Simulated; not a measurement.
An input:

```yaml
crystal:
  lattice:
    - [2.9358559451, 0.0, 0.0]
    - [-1.4679279726, 2.5425258303, 0.0]
    - [0.0, 0.0, 4.6416239676]
  atoms:
    - { symbol: Ti, position: [0.3333333333, 0.6666666667, 0.25] }
    - { symbol: Ti, position: [0.6666666667, 0.3333333333, 0.75] }
hamiltonian:
  xc: r2scan
  pseudopotentials:
    kind: paw
    paw:
      Ti: "pseudopotentials/Ti.paw"
basis:
  ecutwfc: 500
  fft_grid_basis: typed
kpoints:
  mp_grid: { grid: [20, 20, 11], shift: [0, 0, 0] }
magnetization:
  spin_polarized: false
scf:
  occupations: { method: fermi_dirac, width: 0.1 }
```

and its output:

```
Engine: dft, x86_64-unknown-linux-gnu
Pseudopotentials: kind: paw
Pseudopotential: Ti, paw, valence charge 12, recommended cutoff 500 eV (meta_gga) 
Functional definition: r2SCAN
  parameter k0 = 0.174
  parameter k1 = 0.065
  parameter a1 = 4.9479
  exchange = r2scan_x(k0 = k0, k1 = k1, a1 = a1)
  correlation = r2scan_c
Crystal: 2 atoms, lattice volume = 34.647 Å³
Basis set: ecut = 500 eV, 881 PW (Γ), exchange–correlation on 96×96×144 points (64 copies of the dense FFT grid, shifted against one another)
Bands: 16, of which v1, the nominal top of the filled ones, is band 12 counted from 1 (11 counted from 0)
Symmetry: 24 space group operations
Space group: P63/mmc (ITA 194), of the structure as read, at distance tolerance 3.3e-5 Å
k-points: 264 of 4400
Non-local potential: Ti, projectors of the file, l = 0: 3, l = 1: 2, l = 2: 3, l = 3: 1
PAW form: soft (Blöchl's): semilocal exchange-correlation on the pseudo side does not see the compensation charge
PAW frozen core: Ti, regenerated for the run's functional (the file was generated under x = pbe(κ = 0.804, μ = 0.2195149727645171), c = pbe(β = 0.06672455060314922))
PAW one-centre angular grid: Ti, 590 points (default); XC on 160 Gauss nodes
Initial density: superposition of atomic densities (neutral atoms: chi_scale 0, normalization atom), corrected by the library's trained network
Initial wavefunctions: pseudopotential atomic-orbital guess
Functional: x = r2scan, c = r2scan; τ floored in thin density (d = 2e-4 eV/Å³)
SCF iter   1: F=—  HF=-5008.725032 eV  |F-HF|=—  |Δ(HF+E_count)|=         —  Δρ=1.63e-2  dr2=8.19e-2  dr2_τ=1.56e-2  ethr=1.77e-3  ⟨swp⟩=3.5  Hψ=17700  notcnv=0
SCF iter   2: F=—  HF=-5008.769008 eV  |F-HF|=—  |Δ(HF+E_count)|=   4.40e-2  Δρ=5.73e-3  dr2=9.84e-3  dr2_τ=7.83e-4  ethr=3.41e-4  ⟨swp⟩=2.8  Hψ=9982  notcnv=0
SCF iter   3: F=—  HF=-5008.769362 eV  |F-HF|=—  |Δ(HF+E_count)|=   3.54e-4  Δρ=1.57e-3  dr2=3.51e-4  dr2_τ=9.97e-5  ethr=4.10e-5  ⟨swp⟩=3.0  Hψ=8122  notcnv=0
SCF iter   4: F=—  HF=-5008.769927 eV  |F-HF|=—  |Δ(HF+E_count)|=   5.66e-4  Δρ=3.57e-4  dr2=1.71e-5  dr2_τ=2.24e-6  ethr=1.46e-6  ⟨swp⟩=2.0  Hψ=6825  notcnv=0
SCF iter   5: F=—  HF=-5008.769959 eV  |F-HF|=—  |Δ(HF+E_count)|=   3.17e-5  Δρ=2.47e-5  dr2=1.13e-7  dr2_τ=1.14e-8  ethr=7.13e-8  ⟨swp⟩=2.0  Hψ=6865  notcnv=0
SCF iter   6: F=-5008.769959 eV  HF=-5008.769959 eV  |F-HF|=8.28e-11  |Δ(HF+E_count)|=   5.32e-8  Δρ=4.98e-6  dr2=4.63e-9  dr2_τ=4.07e-10  ethr=4.17e-10  ⟨swp⟩=2.0  Hψ=8490  notcnv=0
SCF 1 converged in 6 iterations: F = -5008.769959 eV  dr2 = 4.63e-9
SCF converged after 6 iterations
Free energy (F): -5008.769959 eV
Harris-Foulkes:  -5008.769959 eV  (|F-HF|=8.28e-11)
Internal energy: -5008.705131 eV  (E = F + TS)
E sigma→0 (E₀):  -5008.737545 eV
Entropy (-TS):   -0.064828 eV (-32.414 meV/atom)
Fermi energy:    13.437795 eV
--- Per-component energies (eV) ---
  E_band       = -340.353205
  E_kinetic    = 544.841089
  E_local      = -1616.255371  (includes V_loc(G=0)·N_el)
  E_nonlocal   = 14.518003
  E_hartree    = 661.888939
  E_xc         = -185.692094
  E_vxc        = -265.410011  (∫ρ·V_xc dr)
  E_paw        = -2113.362576  (= ΣΔE_a)
  E_vpaw       = -360.076950  (= ΣTr[D̂ρ^β])
  E_aug_tail   = 0.000172  (compensation charges beyond the density's cutoff)
  E_vtau       = 18.249322  (kinetic-family band-sum trace: ∫τ·v_τ [+ j·A + Jᵃ·Aᵃ] dr)
  E_ewald      = -2314.136379
  E_core_change = -0.506914  (= ΣΔE_core)
  E_smearing   = -0.064828  (= −TS)
  E_closure    = -0.000000  (closes the sum)
  Σ components = -5008.769959   (vs F -5008.769959, Δ=0.00e0)
```

Time and hardware: the run behind this (2 atoms in its input) needed 16 s (wall time) on one thread (processor not recorded). The program was a development build.
